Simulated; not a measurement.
Method: DFT PBE, scalar-relativistic, plane waves, PAW. Plane waves to 420 eV, a 6×6×6 mesh through Γ for the 9-atom cell and 0.02 eV Gaussian smearing; no spin polarisation.

Formation energies are uncorrected and count from the elements' standard states at the same level.

Question: Give a relaxed trial structure of a trigonal narrow-gap semiconductor that holds Se and 2 more elements, with a gap near 0.5 eV, a formation energy near −1.35 eV/atom and about 29 Å³ per atom, in a cell of 9 atoms.

Answer: Hf₂ZrSe₆, space group P-31m (No. 162). Zr is surrounded by 6 Se at 2.71 Å and 6 Hf at 3.78 Å; around Hf lie 6 Se at 2.69 Å, 3 Hf at 3.78 Å and 3 Zr at 3.78 Å; Se is surrounded by 2 Hf at 2.69 Å and 1 Zr at 2.71 Å.

```
CELL_PARAMETERS angstrom
6.54987 0.00000 0.00000
-3.27494 5.67236 0.00000
0.00000 0.00000 6.99405
ATOMIC_POSITIONS crystal
Zr 0.00000 0.00000 0.00000
Hf 0.66667 0.33333 0.00000
Hf 0.33333 0.66667 0.00000
Se 0.33556 0.33556 0.77439
Se 0.00000 0.66444 0.77439
Se 0.66444 0.00000 0.77439
Se 0.00000 0.33556 0.22561
Se 0.66444 0.66444 0.22561
Se 0.33556 0.00000 0.22561
```

- Volume per atom: 28.9 Å³
- Density: 5.9 g/cm³
- Formation energy: −1.348 eV/atom
- Gap on the 6×6×6 mesh of the 9-atom cell: 0.50 eV

It was reached by relaxing an invented guess, and it needn't be the stable form of this composition. Other answers may fit too; this one was computed.

No dispersion correction is applied, so the spacing and binding between layers, chains or molecules are poorly described. These runs have no spin–orbit coupling, which can matter for Hf. Kohn–Sham gaps at this level usually fall short of measured ones. The reference form of Se is held partly by dispersion forces, which this level lacks. A structure relaxed within its symmetry needn't be a true minimum.

Wall time of the runs with 9 atoms in the input, where recorded: PBE single point, 13 s; PBE cell relaxation (3 runs), 2 to 5.3 min each. They ran on one thread of Arm Neoverse V1. Launch command: `dft run input.yaml --threads 1 --pin off --max-ram 2560MiB --backend cpu --events-out ev --progress --plain --runs-dir out`. The times give a sense of scale, and aren't a controlled comparison. The hosts were shared with other jobs. The program was a development build.
